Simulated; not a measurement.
# Relaxing silicon (dhcp)

Method: DFT, PBEsol, plane waves (420 eV) with PAW, scalar-relativistic. (PAW data from PBE, frozen cores regenerated.)

k-point mesh 13×13×4, Fermi-Dirac smearing 0.1 eV, no spin polarisation. Cell and atoms relax.

Starting structure:

```
Si
1.0
     2.76918    0.00000    0.00000
    -1.38459    2.39818    0.00000
     0.00000    0.00000    9.04413
Si
4
Cartesian
  0.0000 0.0000 0.0000
  0.0000 0.0000 4.5221
  0.0000 1.5988 2.2610
  1.3846 0.7994 6.7831
```

Question: What cell does the relaxation end in?

Answer: P6_3/mmc with a = 2.694 Å, c = 8.932 Å (c/a = 3.315); 14.04 Å³ per atom against 15.02 at the start (-6.5 %).

Question: How much energy does the relaxation gain?

Answer: 18.7 meV per atom.

Path of the relaxation (the plane waves are chosen anew near the end, which can shift the energy a little):

```csv
step,E − E(final) (meV/atom),V (Å³/atom),P (GPa),max force (eV/Å)
0,18.68,15.015,-5.52,0.000
1,0.46,14.167,-0.85,0.000
2,-0.14,14.013,0.17,0.000
3,-0.15,14.037,0.01,0.000
4,0.00,14.037,-0.02,0.000
```

Time and hardware: the PBEsol relaxation behind this (4 atoms in its input) took 13 s (wall time) on 2 threads of Arm Neoverse N1. The host was shared, so the time is rough. The program was a development build.
